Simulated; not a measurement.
HfZr3Se8 (C2/m) at 2 levels of theory

One geometry, relaxed with PBE; plane waves with PAW potentials, scalar-relativistic. No spin polarisation. Gaps are the least over mesh and band path; pressure is positive in compression.

```cif
data_structure
_symmetry_space_group_name_H-M 'C2/m'
_symmetry_Int_Tables_number 12
_cell_length_a 13.8537
_cell_length_b 7.5842
_cell_length_c 6.5674
_cell_angle_alpha 90.000
_cell_angle_beta 90.005
_cell_angle_gamma 90.000
_cell_volume 690.04
loop_
_atom_site_label
_atom_site_type_symbol
_atom_site_symmetry_multiplicity
_atom_site_Wyckoff_symbol
_atom_site_fract_x
_atom_site_fract_y
_atom_site_fract_z
_atom_site_occupancy
Zr1 Zr 4 g 0.00000 0.75015 0.00000 1
Zr2 Zr 2 d 0.00000 0.50000 0.50000 1
Hf1 Hf 2 c 0.00000 0.00000 0.50000 1
Se1 Se 4 i 0.11437 0.50000 0.16638 1
Se2 Se 8 j 0.11408 0.75163 0.66560 1
Se3 Se 4 i 0.11407 0.00000 0.16911 1
```

```json
{"level": "PBE", "cutoff (eV)": "420", "k mesh": "6×6×6", "gap (eV)": "0.42", "pressure (GPa)": "0.0"}
```

**Question.** What comes out on the same cell with PBEsol?

**Answer.**
```tsv
level	cutoff (eV)	k mesh	gap (eV)	pressure (GPa)
PBEsol	420	6×6×6	0.37	-2.6
```

Spin-orbit coupling matters for the bands of heavy elements and is left out. The cell holds layers, chains or molecules and no dispersion correction was added, so their binding is poorly described.

It was reached by relaxing an invented guess, and it needn't be the stable form of this composition.

Wall-clock times with 12 atoms in the input, where recorded: PBE single point, 5.8 min; PBEsol single point, 6.1 min; PBE cell relaxation, 13 min. They ran on 4 threads of Intel Xeon at 2.5 GHz (Skylake/Cascade Lake). Launch command: `dft run input.yaml --threads 4 --pin off --max-ram 8192MiB --backend cpu --events-out ev --progress --plain --runs-dir out`. Each time covers all that its run computed. The hosts were shared, so the times are rough. The program was a development build.
